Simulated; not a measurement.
## NaScSe₂ (ordering on rocksalt) under strain

NaScSe₂, ordered on the rocksalt lattice (R-3m) with 4 atoms a cell, relaxed with r2SCAN in a PAW code. The symmetry is R-3m (No. 166, trigonal); conventional cell a = 3.927 Å, c = 20.638 Å, 22.96 Å³ an atom. Around Na lie 6 Se at 2.98 Å; around Sc lie 6 Se at 2.72 Å; around Se lie 3 Sc at 2.72 Å and 3 Na at 2.98 Å.

The axes x, y and z are those of this cell:
```xyz
4
Lattice="1.9633 1.1335 6.8793 -1.9633 1.1335 6.8793 0.0000 -2.2671 6.8793" Properties=species:S:1:pos:R:3 pbc="T T T"
Na    1.9633    1.1335    6.8793
Sc    0.0000    0.0000   10.3190
Se    0.0000    0.0000    4.9506
Se    0.0000    0.0000   15.6874
```

Unstrained: With PBE the valence top lies at Γ and the conduction bottom at F, 1.277 eV higher; the smallest vertical gap, at Γ, is 1.935 eV. r2SCAN gives an indirect gap of 1.652 eV, from Γ to F; the least direct gap is 2.307 eV at Γ. The HSE06 gap is indirect, 2.211 eV (Γ to F), below the direct gap of 3.051 eV at Γ. Meshes: PBE 8×8×8, r2SCAN 8×8×8, HSE06 6×6×6. Strains are changes of length per length, and xy shears are angles. After each strain the atoms were relaxed again with r2SCAN within the symmetry that the strain leaves, so tilts or polar shifts that break it weren't tested; points keep the names that they have in the unstrained zone. Note: simulated data, non-magnetic, for a generated structure that need not be the stable one.

Changes of the least gap in eV (an overlap counts as a negative gap):

| strain | volume change (%) | space group | PBE | r2SCAN | HSE06 | energy rise, r2SCAN (meV/atom) |
| --- | --- | --- | --- | --- | --- | --- |
| xy shear, engineering strain (angle) +2.57 % | 0.0 | P-1 | -0.075 | -0.078 | – | 1.8 |

Xy shear, engineering strain (angle) +2.57 %. r2SCAN: the gap goes from 1.652 to 1.574 eV (-0.078 eV); with r2SCAN the top three valence levels at Γ, grouped 2+1 from the top over 403 meV, become 1+1+1 over 478 meV. Stress change with r2SCAN, compression positive: xx +0.02, yy +0.04, zz +0.02, xy -1.00, xz -0.17 GPa.

The runs are scalar-relativistic, without spin-orbit coupling.

The splittings at Γ are without spin-orbit coupling, which regroups them where it is of like size or larger.

Wall times with 4 atoms in the input: PBE single point (2 runs), 3.4 to 12 s each; r2SCAN single point (2 runs), 6.7 to 35 s each; HSE06 single point, 4.2 min. They ran on 4 threads of Intel Xeon Platinum 8259CL (Skylake/Cascade Lake), where recorded. Launch command of the longest: `dft run input.yaml --threads 4 --pin off --max-ram 4608MiB --backend cpu --events-out ev --progress --plain --runs-dir out`. The times give a sense of scale, and aren't a controlled comparison. Some hosts were shared with other jobs. The program was a development build.
